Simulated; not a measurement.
The calculation used DFT PBE, scalar-relativistic, plane waves, PAW. All cells share a 420 eV cutoff and Γ-centred k meshes spaced about 0.3 Å⁻¹ or finer (0.25 for metals, 2π included). No spin polarisation.

These are static total energies at zero pressure.

Two forms of TiC3 were relaxed alike.

1.

```xyz
16
Lattice="4.7293 0.0000 0.0000 0.0000 4.2608 0.0000 0.0000 0.0000 10.5501" Properties=species:S:1:pos:R:3 pbc="T T T"
Ti    3.5470    0.0000    9.5605
Ti    3.5470    2.1304    0.9899
Ti    1.1823    0.0000    0.9896
Ti    1.1823    2.1304    9.5602
C     0.0000    0.7049    5.2751
C     3.5470    1.4255    5.2705
C     2.3646    0.7049    5.2751
C     1.1823    1.4255    5.2796
C     0.0000    3.5559    5.2751
C     3.5470    2.8354    5.2705
C     1.1823    2.8354    5.2796
C     2.3646    3.5559    5.2751
C     3.5470    2.1304    9.5110
C     3.5470    0.0000    1.0389
C     1.1823    2.1304    1.0391
C     1.1823    0.0000    9.5112
```

2.

```xyz
8
Lattice="4.4797 0.0000 0.0000 -2.2398 3.8795 0.0000 0.0000 0.0000 3.7758" Properties=species:S:1:pos:R:3 pbc="T T T"
Ti    0.0000    2.5863    0.0000
Ti    2.2398    1.2932    0.0000
C     2.9915    0.0000    1.8879
C     1.4957    2.5907    1.8879
C    -0.7441    1.2888    1.8879
C     0.7441    1.2888    1.8879
C     1.4882    0.0000    1.8879
C    -1.4957    2.5907    1.8879
```

Task: Which would you expect to be lower, and how large is the difference?

Result: Cell 1 is lower, by 0.39 eV/atom. Cell 1 has space group Pmma (No. 51), 13.3 Å³/atom and no gap over mesh and band path; cell 2 has space group P6/mmm (No. 191), 8.2 Å³/atom and no gap. Counting C atoms around Ti (those within 1.25 times the shortest such distance or 1.15 times the sum of covalent radii; a plus sign parts nearer from farther groups), cell 1 has Ti 3+2 and cell 2 has Ti 12. Cell 1 and cell 2 both hold C–C nets. In cell 1, around Ti on its first site lie 3 C at 2.03–2.13 Å, 2 C at 2.37 Å and 2 Ti at 2.91 Å; Ti on its second site is surrounded by 3 C at 2.03–2.13 Å, 2 C at 2.37 Å and 2 Ti at 2.91 Å; C on a site of symmetry 2 has 3 C at 1.38–1.41 Å; 3 more sites not described. In cell 2, around Ti lie 12 C at 2.41 Å and 3 Ti at 2.59 Å; C is surrounded by 3 C at 1.49–1.50 Å and 4 Ti at 2.41 Å. Both come from trial cells of a structure search.

Weakly bound directions are ill-defined at this level, which has no dispersion term (Pmma), and this can change margins and order among such cells. Trial moments fell under 0.15 μB along the way in P6/mmm; another start might hold them. Cell 1 has imaginary phonons (to 252i cm⁻¹), so it is a saddle point at this level. A kick in its own cell came back all the same. Other cells relaxed within their symmetry can be saddle points. Bands overlap only slightly here, and a semilocal functional can close a small real gap.

Wall-clock times, where recorded: PBE single point (8 atoms), 3.4 s on one thread; PBE cell relaxation (2 runs, 8 to 16 atoms), 24 s to 3.9 min each on one thread; PBE phonon run, 17 min on 3 threads. They ran on AMD EPYC 9R45 (Zen 5). Launch command of the longest: `dft run input.yaml --threads 3 --pin off --max-ram 7680MiB --backend cpu --events-out ev --progress --plain --runs-dir out`. This isn't a like-for-like benchmark. The hosts were shared, so the times are rough. The program was a development build.
